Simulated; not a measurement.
An ordered 6-atom cell of Al3SbP2 on the zincblende lattice (Imm2) at its r2SCAN geometry, run in a PAW code at 3 levels of theory. Non-magnetic throughout. Whether this structure exists isn't addressed.

The PBE+SOC input:
```yaml
crystal:
  lattice:
    - [-2.014548336, 6.0483250486, 2.8509939742]
    - [2.014548336, -6.0483250486, 2.8509939742]
    - [2.014548336, 6.0483250486, -2.8509939742]
  atoms:
    - { symbol: P, position: [0.331050604, 0.0007647068, 0.3302858972] }
    - { symbol: Al, position: [0.5521059985, 0.7320159414, 0.8200900571] }
    - { symbol: P, position: [0.6704788096, 0.0007647068, 0.6697141028] }
    - { symbol: Al, position: [0.9119258842, 0.7320159414, 0.1799099429] }
    - { symbol: Sb, position: [-0.0030308486, -0.0030308486, 0.0] }
    - { symbol: Al, position: [0.2874695522, 0.7874695522, 0.5] }
kpoints:
  mp_grid: { grid: [8, 8, 8] }
  band_path:
    path:
      - [0.0, 0.0, 0.0]
      - [0.5, -0.5, 0.5]
      - [0.2777348069, -0.2777348069, 0.7222651931]
      - [-0.2777348069, 0.2777348069, 0.2777348069]
      - [0.3055472242, 0.3055472242, -0.3055472242]
      - [0.6944527758, -0.3055472242, 0.3055472242]
      - [0.0, 0.5, 0.0]
      - [0.25, 0.25, 0.25]
      - [0.5, 0.0, 0.0]
    npoints: 1
hamiltonian:
  xc: pbe
scf:
  occupations: { method: fermi_dirac, width: 0.02 }
  n_extra_bands: 10
magnetization:
  noncollinear: true
  spin_orbit: true
output:
  forces: true
  stress: true
  eigenvalues: true
  write_density: true
  write_potential: true
  elf: true
  volumetric_format: npy
```

Main results, then, where recorded, the levels near the gap in eV from the Fermi energy (columns number the bands from 0), one row a point of the path (Γ, X, F₀, Σ₀, Λ₀, G₀, R, W, S):
```
Crystal: 6 atoms, lattice volume = 138.953 Å³
Symmetry: 4 space group operations + 4 with time reversal
Magnetic group: BNS 44.230 (UNI 328)
```
```
Basis set: ecut = 420 eV, 2695 PW (Γ), FFT grids on a1+a2, a2, a2+a3
k-points: 95 of 512 (time reversal used)
SCF 1 converged in 8 iterations: F = -9613.373650 eV  dr2 = 2.30e-8
Free energy (F): -9613.373650 eV
Fermi energy:    6.511162 eV
--- Forces (eV/Å), atoms counted from 1 ---
  atom   1  P       0.00000      0.00359      0.01221
  atom   2  Al      0.00000    -0.03033    -0.03031
  atom   3  P       0.00000    -0.00359      0.01221
  atom   4  Al      0.00000      0.03033    -0.03031
  atom   5  Sb      0.00000      0.00000    -0.02377
  atom   6  Al      0.00000      0.00000      0.05997
--- Stress (GPa, compression-positive) ---
        1.258012       0.000000       0.000000
        0.000000       1.261718       0.000000
        0.000000       0.000000       1.290843
  P = ⅓ Tr σ = 1.2702 GPa (12.702 kbar)
```
```tsv
band_26	band_27	band_28	band_29	band_30	band_31	band_32	band_33	band_34	band_35	band_36	band_37	band_38	band_39
-2.407	-2.407	-1.148	-1.148	-0.923	-0.923	-0.437	-0.437	1.097	1.097	1.225	1.225	2.282	2.282
-2.698	-2.698	-2.440	-2.440	-1.956	-1.956	-0.383	-0.383	0.362	0.362	1.025	1.025	2.316	2.316
-3.164	-3.159	-2.987	-2.982	-2.656	-2.638	-1.840	-1.838	0.749	0.749	1.062	1.068	1.618	1.626
-3.164	-3.159	-2.987	-2.982	-2.656	-2.638	-1.840	-1.838	0.749	0.749	1.062	1.068	1.618	1.626
-2.340	-2.340	-1.712	-1.712	-1.502	-1.502	-0.695	-0.695	0.941	0.941	1.155	1.155	1.808	1.808
-2.340	-2.340	-1.712	-1.712	-1.502	-1.502	-0.695	-0.695	0.941	0.941	1.155	1.155	1.808	1.808
-3.194	-3.194	-2.785	-2.785	-1.834	-1.834	-1.642	-1.642	1.227	1.227	2.690	2.690	2.813	2.813
-3.233	-3.226	-2.615	-2.559	-2.233	-2.102	-1.978	-1.957	2.127	2.131	2.202	2.268	2.802	2.802
-2.543	-2.543	-2.108	-2.108	-1.732	-1.732	-0.821	-0.821	1.106	1.106	1.718	1.718	2.299	2.299
```

With PBE+SOC the gap is 0.75 eV and direct, at X.

**Question.** In the first input these blocks are replaced (the band path and keys that only write files left aside):
```yaml
hamiltonian:
  xc: r2scan
scf:
  occupations: { method: fixed }
  n_extra_bands: 5
```
(magnetization left out)
What comes out?

**Answer.**
```
Basis set: ecut = 500 eV, 3595 PW (Γ), FFT grids on a1+a2, a2+a3, a3
k-points: 95 of 512 (time reversal used)
SCF 1 converged in 7 iterations: F = -9641.929458 eV  dr2 = 4.96e-9
Free energy (F): -9641.929458 eV
Fermi energy:    6.008593 eV
--- Forces (eV/Å), atoms counted from 1 ---
  atom   1  P       0.00000    -0.00093    -0.00150
  atom   2  Al      0.00000    -0.00145      0.00042
  atom   3  P       0.00000      0.00093    -0.00150
  atom   4  Al      0.00000      0.00145      0.00042
  atom   5  Sb      0.00000      0.00000      0.00306
  atom   6  Al      0.00000      0.00000    -0.00089
--- Stress (GPa, compression-positive) ---
       -0.003583       0.000000       0.000000
        0.000000      -0.005175       0.000000
        0.000000       0.000000      -0.001943
  P = ⅓ Tr σ = -0.0036 GPa (-0.036 kbar)
```
```tsv
band_13	band_14	band_15	band_16	band_17	band_18	band_19
-2.125	-0.680	-0.646	-0.092	1.792	2.074	3.138
-2.361	-2.153	-1.662	0.000	1.016	1.711	3.128
-2.890	-2.693	-2.386	-1.540	1.411	1.738	2.325
-2.890	-2.693	-2.386	-1.540	1.411	1.738	2.325
-2.060	-1.301	-1.223	-0.349	1.632	1.942	2.574
-2.060	-1.301	-1.223	-0.349	1.632	1.942	2.574
-2.927	-2.485	-1.471	-1.380	2.035	3.393	3.537
-2.950	-2.235	-1.860	-1.685	2.928	3.004	3.516
-2.269	-1.724	-1.424	-0.472	1.892	2.440	3.034
```
r2SCAN gives a direct gap of 1.02 eV at X. The mean stress is close to zero (0.00 GPa).

**Question.** In the first input these blocks are replaced (the band path and keys that only write files left aside):
```yaml
kpoints:
  mp_grid: { grid: [4, 4, 4] }
hamiltonian:
  xc: hse06
scf:
  occupations: { method: fixed }
  n_extra_bands: 5
```
(magnetization left out)
What comes out?

**Answer.**
```
Basis set: ecut = 420 eV, 2695 PW (Γ), FFT grids on a1+a2, a2+a3, a3
k-points: 18 of 64 (time reversal used)
SCF 1 stopped early in 4 iterations: F = -9610.880180 eV  dr2 = 2.88e-5
Exchange kernel: α = 0.2500, screened, ω = 0.2079 Å⁻¹, Wigner–Seitz truncation, v(0) = 1042.9490 eV·Å³, q-mesh 4×4×4
SCF 2 stopped early in 6 iterations: F = -9617.723702 eV  dr2 = 1.66e-6
hybrid outer 1: dexx = +1.054e-2 eV, tail = 2.39e-5 eV
SCF 3 converged in 5 iterations: F = -9617.723663 eV  dr2 = 1.18e-9
hybrid outer 2: dexx = +4.800e-7 eV, tail = 5.64e-9 eV, Δε = 1.43e-3 eV, ΔF = 1.17e-3 eV/Å
Free energy (F): -9617.723663 eV
Fermi energy:    5.748709 eV
--- Forces (eV/Å), atoms counted from 1 ---
  atom   1  P       0.00000      0.00156      0.00091
  atom   2  Al      0.00000      0.00633    -0.00022
  atom   3  P       0.00000    -0.00156      0.00091
  atom   4  Al      0.00000    -0.00633    -0.00022
  atom   5  Sb      0.00000      0.00000      0.01599
  atom   6  Al      0.00000      0.00000    -0.01747
--- Stress (GPa, compression-positive) ---
        0.218439       0.000000       0.000000
        0.000000      -0.303948       0.000000
        0.000000       0.000000      -0.390440
  P = ⅓ Tr σ = -0.1586 GPa (-1.586 kbar)
```
```tsv
band_13	band_14	band_15	band_16	band_17	band_18	band_19
-2.215	-0.689	-0.654	-0.097	2.159	2.347	3.432
-2.450	-2.218	-1.726	0.000	1.327	2.053	3.532
-3.022	-2.811	-2.456	-1.574	1.734	2.052	2.680
-3.022	-2.811	-2.456	-1.574	1.734	2.052	2.680
-2.146	-1.334	-1.247	-0.363	1.972	2.243	2.922
-2.146	-1.334	-1.247	-0.363	1.972	2.243	2.922
-3.065	-2.572	-1.515	-1.417	2.325	3.768	3.943
-3.092	-2.317	-1.930	-1.728	3.283	3.347	3.922
-2.368	-1.769	-1.464	-0.491	2.200	2.814	3.406
```
HSE06 gives a direct gap of 1.33 eV at X. The mean stress, -0.2 GPa, is small, and the program warns that its thresholds are loose for a hybrid's stress.

Small level splittings and stresses of the hybrids carry the error of their coarser meshes.

Totals of different functionals, or with and without spin-orbit coupling, can't be compared.

Only the levels marked +SOC include spin-orbit coupling.

Time and hardware: 6 timed runs behind this (inputs of 6 atoms) took 4.7 to 61 s of wall time each (median 22 s), on 4 threads of AMD EPYC 9R45 (Zen 5). For example: PBE band structure, 4.7 s; r2SCAN single point, 6.6 s; r2SCAN relaxation, 21 s; PBE relaxation, 24 s; HSE06 single point, 61 s. Launch command: `dft run input.yaml --threads 4 --pin off --max-ram 6451MiB --backend cpu --events-out ev --progress --plain --runs-dir out`. The times give a sense of scale, and aren't a controlled comparison. The hosts were shared with other jobs. The program was a development build.
